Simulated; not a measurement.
What DFT gives for LaSnAu

```
CELL_PARAMETERS angstrom
2.39297 4.14475 0.00000
-2.39297 4.14475 0.00000
0.00000 0.00000 7.81222
ATOMIC_POSITIONS crystal
La 0.00000 0.00000 0.02326
La 0.00000 0.00000 0.52326
Sn 0.66670 0.66660 0.80140
Sn 0.33340 0.33330 0.30140
Au 0.66670 0.66660 0.22000
Au 0.33340 0.33330 0.72000
```

The numbers come from plane-wave PAW DFT: r2SCAN, no spin polarisation, 500 eV, 8×8×5 Γ-centred k points, fermi-dirac occupations (width 0.1 eV). Nothing was relaxed.

(1) How is the charge shared?

(2) Are the atoms at rest?

(3) Describe some of the short contacts.

(4) Is there a gap?

(5) Is it stable against the elements?

(6) What does the stress say?

Origin: a known structure type with other elements, at an estimated volume, so it need not be a known compound. Caveats: f levels without a U or exact exchange are poorly placed.

Results:

(1) Bader charges in e: La +1.54, Sn -0.34, Au -1.20. In the mean La gives up most and Au takes most.

(2) Nearly at rest: the largest force is 0.019 eV/Å.

(3) Sn–Au at 2.84 Å: least valence density 0.33 e/Å³ and ELF 0.39 there. La–Au at 3.16 Å: least valence density 0.20 e/Å³ and ELF 0.18 there. La–Sn at 3.26 Å: least valence density 0.16 e/Å³ and ELF 0.18 there. These are pseudo-fields; inside the PAW spheres they differ from the all-electron ones.

(4) It is a metal, with about 0.23 states/eV a cell as the mean within 0.25 eV of the Fermi level, mostly La d (50 %) and Sn p (23 %).

(5) -0.95 eV an atom against the elements' usual phases (free molecules for gases, crystals otherwise, with no correction for O₂ or N₂), so it is bound against them; other compounds may still compete. Relaxing would lower it.

(6) The pressure is 1.1 GPa (compression positive), so with the atoms held at these fractions the cell would first expand. The principal stresses 0.7, 0.7, 1.9 GPa differ, so its shape would change too.

Run time: the run behind this (6 atoms in its input) needed 95 s (wall time) on one thread (processor not recorded). The program was a development build.
